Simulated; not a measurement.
# Structure optimisation: iron, dhcp

Level of theory: DFT, revPBE, plane waves (420 eV) with PAW, scalar-relativistic. The PAW files were generated under PBE, with cores re-solved for the functional.

k-point mesh 14×14×4, Fermi-Dirac smearing 0.05 eV, starting moments 2.50 ×2, -2.50 ×2 μB. Cell and atoms relax.

Starting structure:

```yaml
crystal:
  lattice:
    - [2.5537576109, 0.0, 0.0]
    - [-1.2768788055, 2.2116189662, 0.0]
    - [0.0, 0.0, 8.3405723573]
  atoms:
    - { symbol: Fe, position: [0.0, 0.0, 0.0], spin: 2.5 }
    - { symbol: Fe, position: [0.0, 0.0, 0.5], spin: 2.5 }
    - { symbol: Fe, position: [0.3333333333, 0.6666666667, 0.25], spin: -2.5 }
    - { symbol: Fe, position: [0.6666666667, 0.3333333333, 0.75], spin: -2.5 }
hamiltonian:
  xc: revpbe
  pseudopotentials:
    kind: paw
    paw:
      Fe: "pseudopotentials/Fe.paw"
basis:
  ecutwfc: 420
  fft_grid_basis: typed
kpoints:
  mp_grid: { grid: [14, 14, 4], shift: [0, 0, 0] }
magnetization:
  spin_polarized: true
scf:
  occupations: { method: fermi_dirac, width: 0.05 }
relax:
  max_steps: 60
  f_tol: 0.01
  cell: {}
```

**Question.** What cell does the relaxation end in?

**Answer.** P6_3/mmc (spin ignored) with a = 2.468 Å, c = 8.120 Å (c/a = 3.289); 10.71 Å³ per atom against 11.78 at the start (-9.0 %).

**Question.** How much energy does the relaxation gain?

**Answer.** 36.8 meV per atom.

Path of the relaxation (the plane waves are chosen anew near the end, which can shift the energy a little):

```
step  E − E(final) (meV/atom)  V (Å³/atom)  P (GPa)  max force (eV/Å)
   0                    36.77       11.777    -9.07             0.000
   1                    14.65       11.407    -6.69             0.000
   2                     4.98       10.419     5.51             0.000
   3                    -0.70       10.724    -0.14             0.000
   4                    -0.72       10.712    -0.04             0.000
   5                    -0.72       10.708     0.00             0.000
   6                     0.00       10.708     0.05             0.000
   7                     0.00       10.712     0.00             0.000
   8                     0.00       10.712     0.00             0.000
```

**Question.** Which magnetic state does it end in?

**Answer.** ferrimagnetic, largest moment 1.44 μB in the atomic sphere; moments -1.44 ×2, 0.77 ×2 μB.

Cost: the revPBE relaxation behind this (4 atoms in its input) took 41 s (wall time) on 2 threads (processor not recorded). The program was a development build.
